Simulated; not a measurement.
Method: DFT PBE, scalar-relativistic, plane waves, PAW. All cells share a 420 eV cutoff and Γ-centred k meshes spaced about 0.3 Å⁻¹ or finer (0.25 for metals, 2π included). No spin polarisation.

Relaxed structures of Ge₄Bi₂O, with energies over the first row. Coordination counts Bi or Ge atoms around O (for each partner element, those within 1.25 times its shortest distance or 1.15 times the sum of covalent radii, where it is the nearest in units of that sum or under 1.3; the shortest distance is added where it is long for a bond).

| # | form | sites | V (Å³/atom) | coordination | ΔE (meV/atom) |
| --- | --- | --- | --- | --- | --- |
| 1 | P3m1 | Ge 1a, 1a, 1c, 1c; Bi 1c, 1b; O 1a | 28.5 | O 2 | 0 |
| 2 | I-42m | Ge 8i; Bi 4d; O 2b | 25.1 | O 4 | 217 |
| 3 | C2/m | Ge 8j; Bi 2b, 2d; O 2a | 22.2 | O 2 from 2.6 Å | 265 |

A further structure, relaxed alike:

```xyz
7
Lattice="-2.2780 2.2780 7.7003 2.2780 -2.2780 7.7003 2.2780 2.2780 -7.7003" Properties=species:S:1:pos:R:3 pbc="T T T"
Ge    0.0000    2.2780    0.0000
Ge    2.2780    0.0000    0.0000
Ge    0.0000    0.0000    2.3258
Ge    0.0000    0.0000   13.0748
Bi    0.0000    0.0000    5.4574
Bi    0.0000    0.0000    9.9433
O     0.0000    0.0000    0.0000
```

Q: Where does it fall in the ranking, and at what energy?

A: It falls between rows 2 and 3, 231 meV/atom above row 1, with space group I4/mmm (No. 139) and 22.8 Å³/atom. Counting Bi or Ge atoms around O, this cell has O 6 from 2.3 Å and row 1 has O 2. Row 1 holds Ge–Ge nets (shortest 2.49 Å); in this cell the shortest Ge–Ge distance is 3.22 Å. Ge on a site of symmetry mmm has 2 O at 2.28 Å and 4 Bi at 3.20 Å; around Ge on a site of symmetry 4mm lie 1 O at 2.33 Å and 5 Bi at 3.13–3.22 Å; around Bi lie 9 Ge at 3.13–3.22 Å; around O lie 6 Ge at 2.28–2.33 Å.

For metals, differences of a few meV/atom aren't resolved. No dispersion correction is applied, so the spacing and binding between layers, chains or molecules are poorly described (P3m1), and this can change margins and order among such cells. Spin–orbit coupling, which can matter for Bi, is left out. With atoms moved at random, row 1 ended within 5 meV/atom of its own energy, in a cell of lower symmetry. Other cells relaxed within their symmetry can be saddle points.

Cost: 4 of the runs behind this (PBE cell relaxation; inputs of 7 atoms) took 4.8 to 14 min of wall time each, on one thread of Arm Neoverse V2. Launch command: `dft run input.yaml --threads 1 --pin off --max-ram 2560MiB --backend cpu --events-out ev --progress --plain --runs-dir out`. The hosts were shared with other jobs. The program was a development build.
